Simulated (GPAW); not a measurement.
# NbW (P-6m2) in GPAW: convergence with smearing width (eV)

Aim: find how far smearing width (eV) must go before the results for NbW settle, at PBE. This setting moves, with any that are tied to it; all else stays.

Everything below comes from runs of GPAW 26.7.0. Logs are shortened: lines on timing, memory, paths and dates and some standing lists are left out, and cuts for length are marked. The log counts tension as positive stress, the text compression.

### Step 1. The crystal as given

It takes space group P-6m2 (No. 187, hexagonal). Conventional cell: a = 2.801 Å, b = 2.801 Å, c = 3.993 Å, α = 90.00°, β = 90.00°, γ = 120.00°. Nb (site symmetry -6m2) has 6 W at 2.57 Å and 6 Nb at 2.80 Å as nearest neighbours. W (site symmetry -6m2) is surrounded by 6 Nb at 2.57 Å and 6 W at 2.80 Å.

The cell was built by a generator and needn't be a form met in nature.

### Step 2. With smearing width (eV) 0.5

Input file run.py:

```python
from ase.dft.bandgap import bandgap
from ase.io import read, write
from ase.units import GPa
from gpaw import GPAW, PW

atoms = read('POSCAR')

calc = GPAW(mode=PW(600),
            xc='PBE',
            kpts={'size': (8, 8, 5), 'gamma': True},
            occupations={'name': 'methfessel-paxton', 'order': 0, 'width': 0.5},
            nbands=26,
            convergence={'density': 1e-05, 'energy': 1e-05},
            maxiter=100,
            txt='gpaw.txt')
atoms.calc = calc
energy = atoms.get_potential_energy()
forces = atoms.get_forces()
stress = atoms.get_stress()
calc.write('gs.gpw')
write('result.traj', atoms)
print(f'Energy: {energy:.6f} eV')
print('Forces (eV/A):')
print(forces.round(4))
print('Stress (GPa):', (stress / GPa).round(3))
print('Fermi level:', round(calc.get_fermi_level(), 4), 'eV')
print(f'Gap: {bandgap(calc)[0]:.4f} eV, direct: {bandgap(calc, direct=True)[0]:.4f} eV')
```

Input file POSCAR:

```
NbW
1.0
    2.8006503063      0.0000000000      0.0000000000
   -1.4003251532      2.4254343124      0.0000000000
    0.0000000000      0.0000000000      3.9932808000
Nb W
1 1
Direct
    0.3333333300      0.6666666700      0.0000000000
    0.6666666633      0.3333333367      0.5000000000
```

Potentials or basis: GPAW PAW data sets (gpaw-data 1.2.1), pw.

Run with:

```
$ OMP_NUM_THREADS=1 python run.py
```

Wall time 14 s (1 thread of Arm Neoverse V1, shared host); peak memory 0.16 GiB.

Results:

* Free energy: -19.2554 eV
* Pressure: 85.5 GPa
* Band gap on the k mesh: none (metal or under the smearing width)

### Step 3. With smearing width (eV) 0.3

run.py, as its differences from that of step 2:

```diff
@@ -10,3 +10,3 @@
             kpts={'size': (8, 8, 5), 'gamma': True},
-            occupations={'name': 'methfessel-paxton', 'order': 0, 'width': 0.5},
+            occupations={'name': 'methfessel-paxton', 'order': 0, 'width': 0.3},
             nbands=26,
```

POSCAR is that of step 2.

Potentials or basis: GPAW PAW data sets (gpaw-data 1.2.1), pw.

Run with:

```
$ OMP_NUM_THREADS=1 python run.py
```

Wall time 14 s (1 thread of Arm Neoverse V1, shared host); peak memory 0.16 GiB.

What came out:

```
Free energy            : -19.1957 eV
Pressure               : 85.0 GPa
Band gap on the k mesh : none (metal or under the smearing width)
```

### Step 4. With smearing width (eV) 0.2

run.py, as its differences from that of step 3:

```diff
@@ -10,3 +10,3 @@
             kpts={'size': (8, 8, 5), 'gamma': True},
-            occupations={'name': 'methfessel-paxton', 'order': 0, 'width': 0.3},
+            occupations={'name': 'methfessel-paxton', 'order': 0, 'width': 0.2},
             nbands=26,
```

POSCAR is that of step 3.

Run with:

```
$ OMP_NUM_THREADS=1 python run.py
```

Run time: 14 s. Hardware: 1 thread of Arm Neoverse V1, shared host; peak memory 0.16 GiB.

Results (log left out):

| Quantity | Value |
| --- | --- |
| Free energy | -19.1791 eV |
| Pressure | 85.0 GPa |
| Band gap on the k mesh | none (metal or under the smearing width) |

### Step 5. With smearing width (eV) 0.15

run.py, as its differences from that of step 4:

```diff
@@ -10,3 +10,3 @@
             kpts={'size': (8, 8, 5), 'gamma': True},
-            occupations={'name': 'methfessel-paxton', 'order': 0, 'width': 0.2},
+            occupations={'name': 'methfessel-paxton', 'order': 0, 'width': 0.15},
             nbands=26,
```

POSCAR is that of step 4.

Run with:

```
$ OMP_NUM_THREADS=1 python run.py
```

It took 14 s on 1 thread of Arm Neoverse V1, shared host; peak memory 0.16 GiB.

Results (log left out):

* Free energy: -19.1732 eV
* Pressure: 85.1 GPa
* Band gap on the k mesh: none (metal or under the smearing width)

### Step 6. With smearing width (eV) 0.1

run.py, as its differences from that of step 5:

```diff
@@ -10,3 +10,3 @@
             kpts={'size': (8, 8, 5), 'gamma': True},
-            occupations={'name': 'methfessel-paxton', 'order': 0, 'width': 0.15},
+            occupations={'name': 'methfessel-paxton', 'order': 0, 'width': 0.1},
             nbands=26,
```

POSCAR is that of step 5.

Potentials or basis: GPAW PAW data sets (gpaw-data 1.2.1), pw.

Run with:

```
$ OMP_NUM_THREADS=1 python run.py
```

Wall time 14 s (1 thread of Arm Neoverse V1, shared host); peak memory 0.16 GiB.

It converged, with:

| Property | Result |
| --- | --- |
| Free energy | -19.1684 eV |
| Pressure | 85.1 GPa |
| Band gap on the k mesh | none (metal or under the smearing width) |

### Step 7. With smearing width (eV) 0.05

run.py, as its differences from that of step 6:

```diff
@@ -10,3 +10,3 @@
             kpts={'size': (8, 8, 5), 'gamma': True},
-            occupations={'name': 'methfessel-paxton', 'order': 0, 'width': 0.1},
+            occupations={'name': 'methfessel-paxton', 'order': 0, 'width': 0.05},
             nbands=26,
```

POSCAR is that of step 6.

Run with:

```
$ OMP_NUM_THREADS=1 python run.py
```

It took 14 s on 1 thread of Arm Neoverse V1, shared host; peak memory 0.16 GiB.

Results (log left out):

| Quantity | Value |
| --- | --- |
| Free energy | -19.1650 eV |
| Pressure | 85.3 GPa |
| Band gap on the k mesh | none (metal or under the smearing width) |

### Step 8. With smearing width (eV) 0.025

run.py, as its differences from that of step 7:

```diff
@@ -10,3 +10,3 @@
             kpts={'size': (8, 8, 5), 'gamma': True},
-            occupations={'name': 'methfessel-paxton', 'order': 0, 'width': 0.05},
+            occupations={'name': 'methfessel-paxton', 'order': 0, 'width': 0.025},
             nbands=26,
```

POSCAR is that of step 7.

Run with:

```
$ OMP_NUM_THREADS=1 python run.py
```

Run time: 14 s. Hardware: 1 thread of Arm Neoverse V1, shared host; peak memory 0.16 GiB.

Results (log left out):

```yaml
Free_energy: -19.1640 eV
Pressure: 85.5 GPa
Band_gap_on_the_k_mesh: none (metal or under the smearing width)
```

### Step 9. With smearing width (eV) 0.01

run.py, as its differences from that of step 8:

```diff
@@ -10,3 +10,3 @@
             kpts={'size': (8, 8, 5), 'gamma': True},
-            occupations={'name': 'methfessel-paxton', 'order': 0, 'width': 0.025},
+            occupations={'name': 'methfessel-paxton', 'order': 0, 'width': 0.01},
             nbands=26,
```

POSCAR is that of step 8.

Potentials or basis: GPAW PAW data sets (gpaw-data 1.2.1), pw.

Run with:

```
$ OMP_NUM_THREADS=1 python run.py
```

gpaw.txt:

```text
__  _  _
 | _ |_)|_||  |
 |__||  | ||/\| - 26.7.0

Input parameters:
  mode=PW(ecut=600.0),
  convergence={'density': 1e-05, 'energy': 1e-05},
  kpts=MonkhorstPack(size=(8, 8, 5), gamma=True),
  maxiter=100,
  nbands=26,
  occupations=Occupations(name='methfessel-paxton', order=0, width=0.01),
  xc=XC(name='PBE')

Diagonalizing LCAO Hamiltonian
Converting LCAO to pw mode

          W

        Nb

Atoms  # Å, Bohr magnetons
|   | symbol |         x |        y |        z |    initial magnetic moments |
|---|--------|-----------|----------|----------|-----------------------------|
| 0 |     Nb | -0.000000 | 1.616956 | 0.000000 | ( 0.0000,  0.0000,  0.0000) |
| 1 |      W |  1.400325 | 0.808478 | 1.996640 | ( 0.0000,  0.0000,  0.0000) |

Unit cell  # Å
| periodic |         x |        y |        z |  lengths |     angles |
|----------|-----------|----------|----------|----------|------------|
|      yes |  2.800650 | 0.000000 | 0.000000 | 2.800650 |  90.000000 |
|      yes | -1.400325 | 2.425434 | 0.000000 | 2.800650 |  90.000000 |
|      yes |  0.000000 | 0.000000 | 3.993281 | 3.993281 | 120.000000 |

Number of symmetries: 12
Symmetry operations  # r_c * U_cc + t_c -> r_c
|    | kind |            matrix            |
|----|------|------------------------------|
|  0 |  σ   |  1, 1, 0,  0,-1, 0,  0, 0, 1 |
|  1 |  C2  |  1, 1, 0,  0,-1, 0,  0, 0,-1 |
|  2 |  E   |  1, 0, 0,  0, 1, 0,  0, 0, 1 |
|  3 |  σ   |  1, 0, 0,  0, 1, 0,  0, 0,-1 |
|  4 |  C3  |  0, 1, 0, -1,-1, 0,  0, 0, 1 |
|  5 |  S3  |  0, 1, 0, -1,-1, 0,  0, 0,-1 |
|  6 |  σ   |  0,-1, 0, -1, 0, 0,  0, 0, 1 |
|  7 |  C2  |  0,-1, 0, -1, 0, 0,  0, 0,-1 |
|  8 |  σ   | -1, 0, 0,  1, 1, 0,  0, 0, 1 |
|  9 |  C2  | -1, 0, 0,  1, 1, 0,  0, 0,-1 |
| 10 |  C3  | -1,-1, 0,  1, 0, 0,  0, 0, 1 |
| 11 |  S3  | -1,-1, 0,  1, 0, 0,  0, 0,-1 |

BZ-sampling:
  Number of BZ points: 320
  Number of IBZ points: 30

  Monkhorst-Pack size: [8, 8, 5]
  Monkhorst-Pack shift: [0.0625, 0.0625, 0.0]

K-points  # in reciprocal-cell coordinates
|     |                                coordinates |     weight |
|-----|--------------------------------------------|------------|
|   0 | (  0.00000000,   0.00000000,   0.00000000) | 0.00312500 |
|   1 | (  0.00000000,   0.00000000,   0.20000000) | 0.00625000 |
|   2 | (  0.00000000,   0.00000000,   0.40000000) | 0.00625000 |
|   3 | (  0.12500000,   0.00000000,   0.00000000) | 0.01875000 |
|   4 | (  0.12500000,   0.00000000,   0.20000000) | 0.03750000 |
|   5 | (  0.12500000,   0.00000000,   0.40000000) | 0.03750000 |
|   6 | (  0.25000000,  -0.12500000,   0.00000000) | 0.01875000 |
|   7 | (  0.25000000,  -0.12500000,   0.20000000) | 0.03750000 |
|   8 | (  0.25000000,  -0.12500000,   0.40000000) | 0.03750000 |
|   9 | (  0.25000000,   0.00000000,   0.00000000) | 0.01875000 |
| ... |                                            |            |
|  29 | (  0.50000000,   0.50000000,   0.40000000) | 0.01875000 |

Plane wave coefficients: 922
Cutoff: 600.0 eV

Spin-components: 1 (collinear spins)
Bands:           26
Projectors:      12
Spin-degeneracy: 2
Datatype:        complex128

Parallelization:
  kpt:    1
  domain: 1
  band:   1

Density:
  Valence electrons: 27.0
  Components: 1
  Grid points: [16 16 24]
  Charge: 0.0  # |e|

Potential:
  Grid points: [16 16 24]

species:
  Nb:
    name:    Niobium
    Z:       41.0
    valence: 13
    core:    28
    charge:  0.0  # [|e|]
    compensation charges:
      type: gauss
      rc: 0.40  # [Å]
      lmax: 2
    cutoffs:
      filter: 2.35  # [Å]
      core: 1.51  # [Å]
    projectors
    | kind |    occ | energy [eV] | rcut [Å] |
    |------|--------|-------------|----------|
    |   4s |  2.000 |     -58.361 |    1.323 |
    |   5s |  1.000 |      -3.980 |    1.323 |
    |   4p |  6.000 |     -34.526 |    1.323 |
    |   5p |  0.000 |      -1.111 |    1.323 |
    |   4d |  4.000 |      -3.041 |    1.244 |
    |    d |        |      24.171 |    1.244 |

    Using partial waves for Nb as LCAO basis

  W:
    name:    Tungsten
    Z:       74.0
    valence: 14
    core:    60
    charge:  0.0  # [|e|]
    compensation charges:
      type: gauss
      rc: 0.40  # [Å]
      lmax: 2
    cutoffs:
      filter: 2.36  # [Å]
      core: 3.02  # [Å]
    projectors
    | kind |    occ | energy [eV] | rcut [Å] |
    |------|--------|-------------|----------|
    |   5s |  2.000 |     -78.830 |    1.344 |
    |   6s |  2.000 |      -5.697 |    1.344 |
    |   5p |  6.000 |     -43.233 |    1.355 |
    |   6p |  0.000 |      -1.367 |    1.355 |
    |   5d |  4.000 |      -4.494 |    1.228 |
    |    d |        |      22.717 |    1.228 |

    Using partial waves for W as LCAO basis

Reference energy: -542677.819444  # eV

eigensolver:
  PPCG
  Converge bands: occupied
  niter=2

density mixing:
  MSR1-Mixer
  Pratt-step length: 0.05
  Maximum mixing coefficient: 0.75
  Old densities: 10
  SVD Regularization: 0.005
  Good broyden scale: 1.0
  Trust region scale: 1.0
  Backstep threshold: 4.0
  History deletion threshold: 6.0
  Fourier metric: weight=20.0, sigma=0.015

occupation numbers:
  Methfessel-Paxton:
    width: 0.0100  # eV
    order: 0

poisson solver:
  ecut: 4800.0  # eV

xc functional:
  name: PBE with 2 nearest neighbor stencil

convergence criteria:
- Maximum integral of absolute [dens]ity change: 1e-05 electrons / valence electron
- Maximum [total energy] change in last 3 cyles: 1e-05 eV / valence electron
- Maximum integral of absolute [eigenst]ate change: 4e-08 eV^2 / valence electron
maximum number of iterations: 100

SCF iterations
|iter     | |      energy | eigst |  dens |
|---------|-|-------------|-------|-------|
|iter:   1| |  -20.027425 | +0.15 |       |
|iter:   2| |  -19.745404 | -2.50 | -1.17 |
|iter:   3| |  -19.250022 | -2.15 | -1.24 |
|iter:   4| |  -19.158658 | -2.31 | -1.56 |
|iter:   5| |  -19.161855 | -4.15 | -2.22 |
|iter:   6| |  -19.163424 | -4.41 | -2.49 |
|iter:   7| |  -19.163474 | -5.69 | -3.33 |
|iter:   8| |  -19.163479c| -7.00 | -3.89 |
|iter:   9| |  -19.163479c| -8.16c| -4.52 |
|iter:  10| |  -19.163479c| -9.54c| -5.53c|

Converged in 10 steps
Energy contributions relative to reference atoms: (reference = -542677.819444)

Energy contributions:
  Kinetic:          63.016600
  Coulomb:         -56.095519
  Zero:             -0.211846
  External:          0.000000
  Xc:              -25.872614
  Entropy:          -0.000198
  Spinorbit:         0.000000
  ----------------------------
  Free energy:     -19.163578
  Extrapolated:    -19.163479

dipole moment: (0.283172, -0.163486, -14.549062)  # |e|*Ang

Fermi level: 16.665
Eigenvalues  # (at kpt = [0.000, 0.000, 0.000])
| band index |      eig [eV] | occ [0-2] |
|------------|---------------|-----------|
|          0 |       -56.326 |     2.000 |
|        ... |               |           |
|          4 |       -20.472 |     2.000 |
|          5 |       -13.477 |     2.000 |
|          6 |       -12.871 |     2.000 |
|          7 |       -12.871 |     2.000 |
|          8 |         8.158 |     2.000 |
|          9 |        10.709 |     2.000 |
[... 8 lines left out ...]
|         18 |        22.002 |     0.000 |
|         19 |        22.002 |     0.000 |
|        ... |               |           |
|         25 |        40.368 |     0.000 |

No gap
No difference between direct/indirect transitions

Forces  # eV/Ang
|        x |       y |       z |
|----------|---------|---------|
| -0.00000 | 0.00000 | 0.00000 |  # Nb   0
|  0.00000 | 0.00000 | 0.00000 |  # W    1

Stress tensor  # eV/Ang^3
|         x |         y |         z |
|-----------|-----------|-----------|
| -0.506443 | -0.000000 |  0.000000 |
| -0.000000 | -0.506443 |  0.000000 |
|  0.000000 |  0.000000 | -0.590450 |

# Writing to gs.gpw (mode='')
```

Wall time 14 s (1 thread of Arm Neoverse V1, shared host); peak memory 0.16 GiB.

What came out:

| Property | Result |
| --- | --- |
| Free energy | -19.1636 eV |
| Pressure | 85.6 GPa |
| Band gap on the k mesh | none (metal or under the smearing width) |

### Step 10. The series at a glance

| smearing width (eV) | energy less the tightest run, at zero smearing (meV/atom) | pressure (GPa) | SCF cycles | CPU time (s) | peak memory (GiB) |
| --- | --- | --- | --- | --- | --- |
| 0.5 | 3.54 | 85.54 | 10 | 14 | 0.16 |
| 0.3 | -0.67 | 85.04 | 10 | 14 | 0.16 |
| 0.2 | -1.23 | 85.03 | 10 | 14 | 0.16 |
| 0.15 | -0.89 | 85.07 | 10 | 14 | 0.16 |
| 0.1 | -0.40 | 85.15 | 10 | 14 | 0.16 |
| 0.05 | -0.12 | 85.34 | 10 | 14 | 0.16 |
| 0.025 | -0.05 | 85.51 | 10 | 14 | 0.16 |
| 0.01 | 0.00 | 85.63 | 10 | 14 | 0.16 |

Against the tightest run, the energy stays within 1 meV/atom from 0.15 on. Not settled before the last step: the pressure (to 0.1 GPa). Narrower smearing needs a denser k mesh, so at a fixed mesh the narrowest width isn't the most accurate. The tightest run that finished is the yardstick and may itself not be fully converged.

Caveats: the pressure on the cell as given is tens of GPa.
